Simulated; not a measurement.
The calculation used DFT PBE, scalar-relativistic, plane waves, PAW. All cells share a 420 eV cutoff and Γ-centred k meshes spaced at most about 0.3 Å⁻¹ (about 0.25 or finer for metals, 2π included). No spin polarisation.

Temperature and zero-point effects are left out.

Two relaxed structures of ScAl3F:

1.

```cif
data_structure
_symmetry_space_group_name_H-M 'Pm-3m'
_symmetry_Int_Tables_number 221
_cell_length_a 5.4566
_cell_length_b 5.4566
_cell_length_c 5.4566
_cell_angle_alpha 90.000
_cell_angle_beta 90.000
_cell_angle_gamma 90.000
_cell_volume 162.47
loop_
_atom_site_label
_atom_site_type_symbol
_atom_site_symmetry_multiplicity
_atom_site_Wyckoff_symbol
_atom_site_fract_x
_atom_site_fract_y
_atom_site_fract_z
_atom_site_occupancy
Sc1 Sc 1 b 0.50000 0.50000 0.50000 1
Al1 Al 3 c 0.00000 0.50000 0.50000 1
F1 F 1 a 0.00000 0.00000 0.00000 1
```

2.

```cif
data_structure
_symmetry_space_group_name_H-M 'Pm-3m'
_symmetry_Int_Tables_number 221
_cell_length_a 4.4008
_cell_length_b 4.4008
_cell_length_c 4.4008
_cell_angle_alpha 90.000
_cell_angle_beta 90.000
_cell_angle_gamma 90.000
_cell_volume 85.23
loop_
_atom_site_label
_atom_site_type_symbol
_atom_site_symmetry_multiplicity
_atom_site_Wyckoff_symbol
_atom_site_fract_x
_atom_site_fract_y
_atom_site_fract_z
_atom_site_occupancy
Sc1 Sc 1 a 0.00000 0.00000 0.00000 1
Al1 Al 3 c 0.50000 0.00000 0.50000 1
F1 F 1 b 0.50000 0.50000 0.50000 1
```

Problem. Which arrangement of the elements on these sites is preferred, and by what margin?

Solution. Cell 2 is lower, by 1.31 eV/atom. The two share one framework of sites and differ in which element sits where. Cell 1 has the antiperovskite type, space group Pm-3m (No. 221), 32.5 Å³/atom and no gap on its mesh; cell 2 has the antiperovskite type, space group Pm-3m (No. 221), 17.0 Å³/atom and no gap. The shortest distance is 2.73 Å (Sc–Al) in cell 1 and 2.20 Å (Al–F) in cell 2. The denser one is the lower, and pressure would at first widen the difference. In cell 1, Sc has 6 Al at 2.73 Å; Al is surrounded by 2 Sc at 2.73 Å, 4 F at 3.86 Å and 8 Al at 3.86 Å; around F lie 12 Al at 3.86 Å (long contacts). In cell 2, around Sc lie 12 Al at 3.11 Å; around Al lie 2 F at 2.20 Å, 4 Sc at 3.11 Å and 8 Al at 3.11 Å; F is surrounded by 6 Al at 2.20 Å. Both come from invented guesses.

A magnetic state wasn't ruled out in cells without spin, among them Pm-3m at 32.5 Å³/atom, Pm-3m at 17.0 Å³/atom.
